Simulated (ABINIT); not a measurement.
Here is an ABINIT 10.8.3 (patched build) calculation.

Contents of run.abi:

```
# Pseudopotentials
pp_dirpath "./"
pseudos "Ru.upf, N.upf"

# Structure
acell 3*1.0 Angstrom
rprim
     0.0000000000     2.2548348700     2.2548348700
     2.2548348700     0.0000000000     2.2548348700
     2.2548348700     2.2548348700     0.0000000000
ntypat 2
znucl 44 7
natom 2
typat 1 2
xcart
     2.2548348700     2.2548348700     2.2548348700
     0.0000000000     0.0000000000     0.0000000000 Angstrom

# Plane-wave basis
ecut 35.0

# k points
kptopt 1
ngkpt 8 8 8
nshiftk 1
shiftk 0.0 0.0 0.0

# Exchange and correlation
ixc 11

# Bands and occupations
nband 15
occopt 3
tsmear 0.05 eV

# SCF cycle
nstep 100
tolvrs 1.0e-10

# Output
iomode 3
prtwf 0
prtden 0
prteig 0
prtebands 0
enunit 2
```

Potentials or basis: PseudoDojo NC SR PBE v0.4.1 standard.

The run is started by

```sh
$ mpirun --bind-to none -np 4 abinit run.abi > log 2>&1
```

Question: Estimate the band gap on the k mesh.

Answer: None (metal or under the smearing width).

Time and hardware: the PBE single point behind this (2 atoms in its input) took 7.8 s (wall time) on 4 MPI ranks of Arm Neoverse V2. The host was shared with other jobs, which can slow a run.
